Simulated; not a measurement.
Input, command and steps of a relaxation.

```yaml
crystal:
  lattice:
    - [-2.1802659025, 2.1802659025, 5.7204996452]
    - [2.1802659025, -2.1802659025, 5.7204996452]
    - [2.1802659025, 2.1802659025, -5.7204996452]
  atoms:
    - { symbol: "Y", position: [0.25, 0.75, 0.5] }
    - { symbol: "Y", position: [0.75, 0.25, 0.5] }
    - { symbol: Pd, position: [0.626, 0.626, 0.0] }
    - { symbol: Pd, position: [0.374, 0.374, 0.0] }
    - { symbol: Pb, position: [0.0, 0.0, 0.0] }
basis:
  ecutwfc: 420
kpoints:
  mp_grid: { grid: [6, 6, 6] }
hamiltonian:
  xc: pbe
scf:
  occupations: { method: gaussian, width: 0.1 }
  lower_state_search: "off"
output:
  forces: true
  stress: true
  eigenvalues: true
relax:
  adjacent_minimum: "off"
  f_tol: 0.04
  max_steps: 70
  cell: { stress_tol: 0.4 }
```

```bash
dft run input.yaml --threads 1 --pin off --max-ram 2560MiB --backend cpu --events-out ev --progress --plain --runs-dir out
```

Method: DFT PBE, scalar-relativistic, plane waves, PAW.

Of 16 frames 10 are shown, positions in Å and forces in eV/Å; the SCF threshold varies from step to step. Steps run on the plane waves of an earlier cell, with a Pulay correction in the pressure. The basis is chosen afresh for the last frame, the zero of the energies, and at times for earlier ones too; energy and pressure can step there, also at an unchanged geometry. Here that happened at step 12 (-36 meV/atom, 2.4 GPa); frames between the last choice of the basis and such a step carry an error that grows, as the cell changes, to that size.

```xyz
5
Lattice="-2.1803 2.1803 5.7205 2.1803 -2.1803 5.7205 2.1803 2.1803 -5.7205" Properties=species:S:1:pos:R:3:forces:R:3 pbc="T T T" step=1 free_energy_over_end_meV_per_atom=484.33 pressure_GPa=18.98
Y     2.1803    0.0000    2.8603    0.0000    0.0000    0.0000
Y     0.0000    2.1803    2.8603    0.0000    0.0000    0.0000
Pd    0.0000    0.0000    7.1621    0.0000    0.0000   -3.5169
Pd    0.0000    0.0000    4.2789    0.0000    0.0000    3.5169
Pb    0.0000    0.0000    0.0000    0.0000    0.0000    0.0000
5
Lattice="-2.3878 2.3878 5.5741 2.3878 -2.3878 5.5741 2.3878 2.3878 -5.5741" Properties=species:S:1:pos:R:3:forces:R:3 pbc="T T T" step=3 free_energy_over_end_meV_per_atom=114.38 pressure_GPa=0.91
Y     2.3878    0.0000    2.7870    0.0000    0.0000    0.0000
Y     0.0000    2.3878    2.7870    0.0000    0.0000    0.0000
Pd    0.0000    0.0000    6.8660    0.0000    0.0000   -0.2158
Pd    0.0000    0.0000    4.2822    0.0000    0.0000    0.2158
Pb    0.0000    0.0000    0.0000    0.0000    0.0000    0.0000
5
Lattice="-2.4379 2.4379 5.4245 2.4379 -2.4379 5.4245 2.4379 2.4379 -5.4245" Properties=species:S:1:pos:R:3:forces:R:3 pbc="T T T" step=4 free_energy_over_end_meV_per_atom=104.74 pressure_GPa=-0.20
Y     2.4379    0.0000    2.7122    0.0000    0.0000    0.0000
Y     0.0000    2.4379    2.7122    0.0000    0.0000    0.0000
Pd    0.0000    0.0000    6.6906    0.0000    0.0000    0.1715
Pd    0.0000    0.0000    4.1583    0.0000    0.0000   -0.1715
Pb    0.0000    0.0000    0.0000    0.0000    0.0000    0.0000
5
Lattice="-2.5657 2.5657 4.8636 2.5657 -2.5657 4.8636 2.5657 2.5657 -4.8636" Properties=species:S:1:pos:R:3:forces:R:3 pbc="T T T" step=6 free_energy_over_end_meV_per_atom=72.73 pressure_GPa=-1.56
Y     2.5657    0.0000    2.4318    0.0000    0.0000    0.0000
Y     0.0000    2.5657    2.4318    0.0000    0.0000    0.0000
Pd    0.0000    0.0000    6.0979    0.0000    0.0000    0.6144
Pd    0.0000    0.0000    3.6293    0.0000    0.0000   -0.6144
Pb    0.0000    0.0000    0.0000    0.0000    0.0000    0.0000
5
Lattice="-2.6396 2.6396 4.3100 2.6396 -2.6396 4.3100 2.6396 2.6396 -4.3100" Properties=species:S:1:pos:R:3:forces:R:3 pbc="T T T" step=8 free_energy_over_end_meV_per_atom=61.54 pressure_GPa=0.05
Y     2.6396    0.0000    2.1550    0.0000    0.0000    0.0000
Y     0.0000    2.6396    2.1550    0.0000    0.0000    0.0000
Pd    0.0000    0.0000    5.5514    0.0000    0.0000    0.0868
Pd    0.0000    0.0000    3.0687    0.0000    0.0000   -0.0868
Pb    0.0000    0.0000    0.0000    0.0000    0.0000    0.0000
5
Lattice="-2.6040 2.6040 4.5509 2.6040 -2.6040 4.5509 2.6040 2.6040 -4.5509" Properties=species:S:1:pos:R:3:forces:R:3 pbc="T T T" step=9 free_energy_over_end_meV_per_atom=58.68 pressure_GPa=-0.62
Y     2.6040    0.0000    2.2755    0.0000    0.0000    0.0000
Y     0.0000    2.6040    2.2755    0.0000    0.0000    0.0000
Pd    0.0000    0.0000    5.8064    0.0000    0.0000    0.0109
Pd    0.0000    0.0000    3.2954    0.0000    0.0000   -0.0109
Pb    0.0000    0.0000    0.0000    0.0000    0.0000    0.0000
5
Lattice="-2.6150 2.6150 4.4436 2.6150 -2.6150 4.4436 2.6150 2.6150 -4.4436" Properties=species:S:1:pos:R:3:forces:R:3 pbc="T T T" step=11 free_energy_over_end_meV_per_atom=57.29 pressure_GPa=0.02
Y     2.6150    0.0000    2.2218    0.0000    0.0000    0.0000
Y     0.0000    2.6150    2.2218    0.0000    0.0000    0.0000
Pd    0.0000    0.0000    5.6942    0.0000    0.0000    0.0010
Pd    0.0000    0.0000    3.1929    0.0000    0.0000   -0.0010
Pb    0.0000    0.0000    0.0000    0.0000    0.0000    0.0000
5
Lattice="-2.6708 2.6708 4.3232 2.6708 -2.6708 4.3232 2.6708 2.6708 -4.3232" Properties=species:S:1:pos:R:3:forces:R:3 pbc="T T T" step=13 free_energy_over_end_meV_per_atom=5.56 pressure_GPa=0.91
Y     2.6708    0.0000    2.1616    0.0000    0.0000    0.0000
Y     0.0000    2.6708    2.1616    0.0000    0.0000    0.0000
Pd    0.0000    0.0000    5.5855    0.0000    0.0000   -0.1473
Pd    0.0000    0.0000    3.0609    0.0000    0.0000    0.1473
Pb    0.0000    0.0000    0.0000    0.0000    0.0000    0.0000
5
Lattice="-2.7244 2.7244 4.1651 2.7244 -2.7244 4.1651 2.7244 2.7244 -4.1651" Properties=species:S:1:pos:R:3:forces:R:3 pbc="T T T" step=14 free_energy_over_end_meV_per_atom=0.34 pressure_GPa=0.43
Y     2.7244    0.0000    2.0826    0.0000    0.0000    0.0000
Y     0.0000    2.7244    2.0826    0.0000    0.0000    0.0000
Pd    0.0000    0.0000    5.4109    0.0000    0.0000    0.0892
Pd    0.0000    0.0000    2.9194    0.0000    0.0000   -0.0892
Pb    0.0000    0.0000    0.0000    0.0000    0.0000    0.0000
5
Lattice="-2.7212 2.7212 4.2130 2.7212 -2.7212 4.2130 2.7212 2.7212 -4.2130" Properties=species:S:1:pos:R:3:forces:R:3 pbc="T T T" step=16 free_energy_over_end_meV_per_atom=0.00 pressure_GPa=-0.21
Y     2.7212    0.0000    2.1065    0.0000    0.0000    0.0000
Y     0.0000    2.7212    2.1065    0.0000    0.0000    0.0000
Pd    0.0000    0.0000    5.4669    0.0000    0.0000    0.0251
Pd    0.0000    0.0000    2.9590    0.0000    0.0000   -0.0251
Pb    0.0000    0.0000    0.0000    0.0000    0.0000    0.0000
```

The start puts this composition into another compound's structure type, which needn't suit it. At the end the space group is I4/mmm (tolerance 0.05 Å).

It took 2.4 min on 1 thread of Arm Neoverse V2, with other jobs on the host, peak memory 0.47 GiB.

The k mesh is coarse. Spin–orbit coupling is left out, which can shift energies with elements as heavy as these.